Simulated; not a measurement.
All numbers below come from DFT PBE, scalar-relativistic, plane waves, PAW. The screen uses 420 eV, coarse Γ-centred meshes (up to 0.6 Å⁻¹ on the start cell), Gaussian smearing of 0.2 eV, tolerances of 0.08 eV/Å and 0.8 GPa and 16 steps at most, with the symmetry of each start kept. No spin polarisation. Energies are free energies per atom, good to about 0.1 eV/atom between metallic cells, end volumes are rough, and groups of ends are read at 0.1 Å.

Two trial cells of Si2BiTe5, not yet relaxed:

A.

```cif
data_structure
_symmetry_space_group_name_H-M 'P4/mmm'
_symmetry_Int_Tables_number 123
_cell_length_a 7.0585
_cell_length_b 7.0585
_cell_length_c 5.6997
_cell_angle_alpha 90.000
_cell_angle_beta 90.000
_cell_angle_gamma 90.000
_cell_volume 283.97
loop_
_atom_site_label
_atom_site_type_symbol
_atom_site_symmetry_multiplicity
_atom_site_Wyckoff_symbol
_atom_site_fract_x
_atom_site_fract_y
_atom_site_fract_z
_atom_site_occupancy
Si1 Si 2 e 0.00000 0.50000 0.50000 1
Bi1 Bi 1 b 0.00000 0.00000 0.50000 1
Te1 Te 4 n 0.22691 0.50000 0.00000 1
Te2 Te 1 d 0.50000 0.50000 0.50000 1
```

B.

```cif
data_structure
_symmetry_space_group_name_H-M 'P4/mmm'
_symmetry_Int_Tables_number 123
_cell_length_a 5.2788
_cell_length_b 5.2788
_cell_length_c 9.6219
_cell_angle_alpha 90.000
_cell_angle_beta 90.000
_cell_angle_gamma 90.000
_cell_volume 268.13
loop_
_atom_site_label
_atom_site_type_symbol
_atom_site_symmetry_multiplicity
_atom_site_Wyckoff_symbol
_atom_site_fract_x
_atom_site_fract_y
_atom_site_fract_z
_atom_site_occupancy
Si1 Si 1 b 0.00000 0.00000 0.50000 1
Si2 Si 1 d 0.50000 0.50000 0.50000 1
Bi1 Bi 1 a 0.00000 0.00000 0.00000 1
Te1 Te 2 e 0.00000 0.50000 0.50000 1
Te2 Te 1 c 0.50000 0.50000 0.00000 1
Te3 Te 2 g 0.00000 0.00000 0.30875 1
```

**Question.** Does the order of the two change on relaxation?

**Answer.** As given, A is lower by 1.28 eV/atom. Relaxed, B is lower by 0.16 eV/atom, so the order turns round. A goes from P4/mmm at 35.5 Å³/atom to P4/mmm at 33.5 Å³/atom and gains 0.15 eV/atom. B goes from P4/mmm at 33.5 Å³/atom to P4/mmm at 40.0 Å³/atom and gains 1.59 eV/atom. The closest pair in A goes from Te–Te at 2.73 Å to Te–Te at 2.78 Å. The closest pair in B goes from Si–Te at 1.84 Å to Si–Te at 2.65 Å. At the end: the shortest distance is 2.78 Å (Te–Te) in A and 2.65 Å (Si–Te) in B. A holds Te–Te nets (shortest 2.78 Å); in B the shortest Te–Te distance is 3.78 Å. The lowest end among all the guesses of this search lies 0.53 eV/atom under the better of the two.

These runs have no spin–orbit coupling, which can matter for Bi and Te.

Timing: of two of the runs behind this (PBE cell relaxation; inputs of 8 atoms), the shorter took 75 s of wall time and the longer 1.7 min, on one thread of Intel Xeon at 2.5 GHz (Skylake/Cascade Lake). Launch command: `dft run input.yaml --threads 1 --pin off --max-ram 2560MiB --backend cpu --events-out ev --progress --plain --runs-dir out`. The hosts were shared, and the program was a development build.
